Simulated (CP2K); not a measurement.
TaP:

```
Ta P
1.0
     3.94103    0.00000    0.00000
     1.97052    3.41303    0.00000
     1.97052    1.13768    3.21784
Ta P
1 1
Direct
  0.00000 0.00000 0.00000
  0.75000 0.75000 0.75000
```

The cell was built by a generator and needn't be a form met in nature.

Base run:

- Program: CP2K 2026.2
- Functional: PBE
- Potentials or basis: POTENTIAL_UZH Ta GTH-PBE-q13, P GTH-PBE-q5; TZV2P-MOLOPT-PBE-GTH basis
- Density cutoff: 6123 eV
- k mesh: 8 × 8 × 8
- Occupations: fermi-dirac, width 0.05 eV
- Spin: no spin polarisation

Its results: band gap on the k mesh none (metal or under the smearing width); pressure -0.7 GPa.

Q: After a change of settings the same cell gave: band gap on the k mesh none (metal or under the smearing width); pressure 1.0 GPa. Which change was it?
A. potentials or basis from POTENTIAL_UZH Ta GTH-PBE-q13, P GTH-PBE-q5; TZV2P-MOLOPT-PBE-GTH basis to POTENTIAL_UZH Ta GTH-PBE-q13, P GTH-PBE-q5; ccGRB-D basis; basis sets from Ta TZV2P-MOLOPT-PBE-GTH-q13, P TZV2P-MOLOPT-PBE-GTH-q5 to Ta ccGRB-D-q13, P ccGRB-D-q5
B. potentials or basis from POTENTIAL_UZH Ta GTH-PBE-q13, P GTH-PBE-q5; TZV2P-MOLOPT-PBE-GTH basis to POTENTIAL_UZH Ta GTH-PBE-q13, P GTH-PBE-q5; DZVP-MOLOPT-PBE-GTH basis; basis sets from Ta TZV2P-MOLOPT-PBE-GTH-q13, P TZV2P-MOLOPT-PBE-GTH-q5 to Ta DZVP-MOLOPT-PBE-GTH-q13, P DZVP-MOLOPT-PBE-GTH-q5
C. potentials or basis from POTENTIAL_UZH Ta GTH-PBE-q13, P GTH-PBE-q5; TZV2P-MOLOPT-PBE-GTH basis to POTENTIAL_UZH Ta GTH-PBE-q13, P GTH-PBE-q5; TZVP-MOLOPT-PBE-GTH basis; basis sets from Ta TZV2P-MOLOPT-PBE-GTH-q13, P TZV2P-MOLOPT-PBE-GTH-q5 to Ta TZVP-MOLOPT-PBE-GTH-q13, P TZVP-MOLOPT-PBE-GTH-q5

A: A.

Caveats: the basis of atomic orbitals isn't converged, which shifts pressures, moduli and gaps.

Cost: 4 timed runs behind this (PBE single point; inputs of 2 atoms) took 17 to 57 s of wall time each, on one thread of Arm Neoverse V2. Launch command: `OMP_NUM_THREADS=1 cp2k.psmp -i tap_scf.inp -o tap_scf.out`. The hosts were shared, so the times are rough.
